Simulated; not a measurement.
4 guesses for Al₂InN₃ and where they end

Theory: DFT PBE, scalar-relativistic, plane waves, PAW. All cells share a 420 eV cutoff and Γ-centred k meshes spaced about 0.3 Å⁻¹ or finer (0.25 for metals, 2π included). No spin polarisation in the final relaxations.

Each guess was relaxed in cell and atoms at zero pressure, within the symmetry of its start. These are static total energies at zero pressure. Coordination counts N atoms around Al and In (those within 1.25 times the shortest such distance or 1.15 times the sum of covalent radii).

```csv
guess,made from,start group,V start (Å³/atom),end group,V end (Å³/atom),coordination at the end,gap on mesh (eV),E over the lowest end (meV/atom)
1,a cell proposed by chemical analogy,P3m1,13.3,P3m1,12.4,"Al 4, In 4",1.10,113
2,a cell proposed by chemical analogy,P6_3mc,13.3,P6_3mc,12.4,"Al 4, In 4",1.23,99
3,a cell proposed by chemical analogy,Cmc2_1,13.4,Cmc2_1,12.2,"Al 4, In 4",2.16,0
4,a cell proposed by chemical analogy,I-4m2,13.3,?,?,?,?,?
```

Guess 4 as it starts:

```yaml
crystal:
  lattice:
    - [-1.67500, 1.67500, 7.10000]
    - [1.67500, -1.67500, 7.10000]
    - [1.67500, 1.67500, -7.10000]
  atoms:
    - { symbol: Al, position: [0.66670, 0.66670, 0.00000] }
    - { symbol: Al, position: [0.33330, 0.33330, 0.00000] }
    - { symbol: In, position: [0.00000, 0.00000, 0.00000] }
    - { symbol: N, position: [0.41670, 0.91670, 0.50000] }
    - { symbol: N, position: [0.08330, 0.58330, 0.50000] }
    - { symbol: N, position: [0.75000, 0.25000, 0.50000] }
```

**Question.** Fill in the missing row: what does this guess relax into, and where does it rank?

**Answer.** It ends in Al and In ordered on zinc blende sites, space group I-4m2 (No. 119), with a = 3.256 Å, c = 13.875 Å, 12.3 Å³/atom and a gap of 1.64 eV; its coordination is Al 4, In 4. It lies 64 meV/atom over the lowest end, above guess 3 and below guess 2. Counting N atoms around Al and In, this end and the lowest (guess 3) both have Al 4, In 4.

```cif
data_structure
_symmetry_space_group_name_H-M 'P 1'
_symmetry_Int_Tables_number 1
_cell_length_a 7.3099
_cell_length_b 7.3099
_cell_length_c 7.3099
_cell_angle_alpha 154.260
_cell_angle_beta 154.260
_cell_angle_gamma 36.722
_cell_volume 73.57
loop_
_atom_site_label
_atom_site_type_symbol
_atom_site_fract_x
_atom_site_fract_y
_atom_site_fract_z
_atom_site_occupancy
Al1 Al 0.67484 0.67484 0.00000 1
Al2 Al 0.32516 0.32516 0.00000 1
In1 In 0.00000 0.00000 0.00000 1
N1 N 0.39857 0.89857 0.50000 1
N2 N 0.10143 0.60143 0.50000 1
N3 N 0.75000 0.25000 0.50000 1
```

The zero of energy is the elements' standard structures at the same level (N₂ as a molecule); no fitted shifts are applied.

**Question.** Is the lowest end bound against the elements?

**Answer.** Yes: its formation energy is −0.861 eV/atom. A negative formation energy is needed for stability but isn't enough: competing phases decide.

Kohn–Sham gaps at this level usually fall short of measured ones. With atoms moved at random, Cmc2_1 came back. Without a clear test, and held by symmetry: I-4m2, P6_3mc and P3m1. A lower structure may well exist outside this small set. Some types were kept out of the candidates beforehand, so the set may lack a known form.

Run times: 8 of the runs behind this (PBE cell relaxation; inputs of 6 to 12 atoms) took 14 s to 3 min of wall time each (median 77 s), on one thread of Intel Xeon at 2.5 GHz (Skylake/Cascade Lake). Launch command: `dft run input.yaml --threads 1 --pin off --max-ram 2560MiB --backend cpu --events-out ev --progress --plain --runs-dir out`. The hosts were shared, and the program was a development build.
